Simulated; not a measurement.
# What a trial cell of LiHg2 relaxes into

Computed with DFT PBE, scalar-relativistic, plane waves, PAW. Cutoff 420 eV, Gaussian smearing, Γ-centred meshes. Cell and atoms relax on a converged mesh. In metals the finer mesh still leaves noise of several meV/atom or more. The steps can't lower the symmetry of their start. No spin polarisation.

Recipe of this trial structure of LiHg2: ordered superstructure of bcc (P-3m1, No. 164) (sublattice all; occupants of the shared sites, in ratio, Hg: 2, Li: 1). The dimensions are guesses.

```cif
data_structure
_symmetry_space_group_name_H-M 'P-3m1'
_symmetry_Int_Tables_number 164
_cell_length_a 5.2209
_cell_length_b 5.2209
_cell_length_c 3.1971
_cell_angle_alpha 90.000
_cell_angle_beta 90.000
_cell_angle_gamma 120.000
_cell_volume 75.47
loop_
_atom_site_label
_atom_site_type_symbol
_atom_site_symmetry_multiplicity
_atom_site_Wyckoff_symbol
_atom_site_fract_x
_atom_site_fract_y
_atom_site_fract_z
_atom_site_occupancy
Li1 Li 1 a 0.00000 0.00000 0.00000 1
Hg1 Hg 2 d 0.66667 0.33333 0.66667 1
```

The zero of energy is the elements' standard structures at the same level; no fitted shifts are applied. The references include crystalline Hg.

Problem. Describe the relaxed structure.

Solution. The symmetry stays P-3m1 (No. 164). The volume per atom shrinks by 11.6 %, from 25.2 to 22.2 Å³. The shortest distance goes from 3.20 Å (Li–Hg, Hg–Hg and Li–Li) to 2.96 Å (Hg–Hg). Conventional cell: a = 4.866 Å, c = 3.256 Å. Li is surrounded by 6 Hg at 3.04 Å, 2 Li at 3.26 Å and 6 Hg at 3.50 Å; around Hg lie 3 Hg at 2.96 Å, 3 Li at 3.04 Å, 2 Hg at 3.26 Å, 3 Li at 3.50 Å and 3 Hg at 3.65 Å.

```xyz
3
Lattice="4.8656 0.0000 0.0000 -2.4328 4.2137 0.0000 0.0000 0.0000 3.2555" Properties=species:S:1:pos:R:3 pbc="T T T"
Li    0.0000    0.0000    0.0000
Hg    2.4328    1.4046    2.0868
Hg    0.0000    2.8091    1.1687
```

Problem. How does it come out in energy, and is it a metal?

Solution. The energy over the elements is −0.23 eV/atom. The gap on the 12×12×14 mesh of the 3-atom cell is 0 eV (a metal).

It lies below the elements, which doesn't yet make it stable against other compounds or structures.

The last run used Gaussian smearing of 0.10 eV. These runs have no spin–orbit coupling, which can matter for Hg. A structure relaxed within its symmetry needn't be a true minimum. In all, the 3 runs took 2.7 min on 1 thread of Arm Neoverse V2, on a shared host.
